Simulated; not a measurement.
The elements of this relaxed trial crystal are hidden behind letters.

```
lattice vectors (Å)
   4.4095    0.0000    0.0000
   0.0000    4.4095    0.0000
   0.0000    0.0000    4.4095
fractional positions
X 0.5000 0.5000 0.5000
Z 0.0000 0.5000 0.0000
Z 0.0000 0.0000 0.5000
Z 0.5000 0.0000 0.0000
Q 0.5000 0.0000 0.5000
Q 0.0000 0.0000 0.0000
Q 0.5000 0.5000 0.0000
Q 0.0000 0.5000 0.5000
```

Theory: DFT PBE, scalar-relativistic, plane waves, PAW. The final run on the 8-atom cell used 420 eV, a Γ-centred 8×8×8 mesh, 0.10 eV smearing and no spin polarisation.

| Property | Result |
| --- | --- |
| Space group | Pm-3m (No. 221) |
| Conventional cell | a = 4.409 Å |
| Volume per atom | 10.72 Å³ |
| Density | 7.36 g/cm³ |
| Formation energy | +0.21 eV/atom |
| Gap on the 8×8×8 mesh of the 8-atom cell | 0 eV (a metal) |

Energies are uncorrected and count from the elements' standard states at the same level.

Problem. X is a p-block element of period 5, Z is a p-block element of period 4 and Q is a p-block element of period 2. Which elements are they?

Solution. X = In, Z = Ga, Q = N, so the formula is InGa3N4. Density times volume gives a mean mass of 7.36 × 10.72/1.6605 = 47.5 u per atom, and this set has 47.5 u. In is surrounded by 6 N at 2.20 Å; Ga is surrounded by 6 N at 2.20 Å; N on a site of symmetry 4/mmm is surrounded by 2 In at 2.20 Å and 4 Ga at 2.20 Å; 1 more site not described. Other sets within the hints have nearly the same mass, so mass alone doesn't settle it; this one was computed.

The zero gap may come from the functional, which often closes small gaps. Symmetry constrained the relaxation, so the result can be a saddle point. Another cell of InGa3N4 relaxed alike, in P-43m, lies 0.46 eV/atom lower, so this cell isn't the stable form at this level.

Wall time of the runs with 8 atoms in the input, where recorded: PBE single point (3 runs), 3.5 to 12 s each; PBE cell relaxation (3 runs), 17 to 30 s each. They ran on one thread of Intel Xeon Platinum 8259CL (Skylake/Cascade Lake). Launch command: `dft run input.yaml --threads 1 --pin off --max-ram 2560MiB --backend cpu --events-out ev --progress --plain --runs-dir out`. This isn't a like-for-like benchmark. The hosts were shared, so the times are rough. The program was a development build.
